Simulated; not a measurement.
Theory: DFT PBE, scalar-relativistic, plane waves, PAW. Settings: cutoff 420 eV, Γ-centred meshes spaced at most about 0.3 Å⁻¹, and about 0.25 Å⁻¹ or finer for metals (2π included), Gaussian smearing. No spin polarisation.

All energies are static (0 K, no zero-point motion).

Question: Order these relaxed structures of Ge₂Sb₂Se by energy, lowest first, with the energy over the lowest of them.
A.

```
CELL_PARAMETERS angstrom
4.01325 0.00000 0.00000
-2.00662 3.47558 0.00000
0.00000 0.00000 8.89863
ATOMIC_POSITIONS crystal
Ge 0.33333 0.66667 0.31215
Ge 0.66667 0.33333 0.68785
Sb 0.33333 0.66667 0.88183
Sb 0.66667 0.33333 0.11817
Se 0.00000 0.00000 0.50000
```

B.

```
CELL_PARAMETERS angstrom
6.02614 -3.61469 0.00000
6.02614 3.61469 0.00000
0.00000 0.00000 6.92060
ATOMIC_POSITIONS crystal
Ge 0.31071 0.01230 0.21435
Ge 0.98770 0.68929 0.21435
Ge 0.01230 0.31071 0.71435
Ge 0.68929 0.98770 0.71435
Sb 0.93136 0.34593 0.32744
Sb 0.65407 0.06864 0.32744
Sb 0.06864 0.65407 0.82744
Sb 0.34593 0.93136 0.82744
Se 0.30622 0.69378 0.35341
Se 0.69378 0.30622 0.85341
```

Answer: B (0 meV/atom), A (93 meV/atom). Forms: B Cmc2_1; A P-3m1. Counting Ge or Sb atoms around Se (for each partner element, those within 1.25 times its shortest distance or 1.15 times the sum of covalent radii, where it is the nearest in units of that sum or under 1.3; the shortest distance is added where it exceeds 1.18 times the sum of covalent radii): B has Se 2; A has Se 6 from 2.9 Å. Both come from invented guesses.

These runs have no spin–orbit coupling, which can matter for Sb. Cells relaxed within their symmetry can be saddle points. Some types were kept out of the candidates beforehand, so the set may lack a known form.
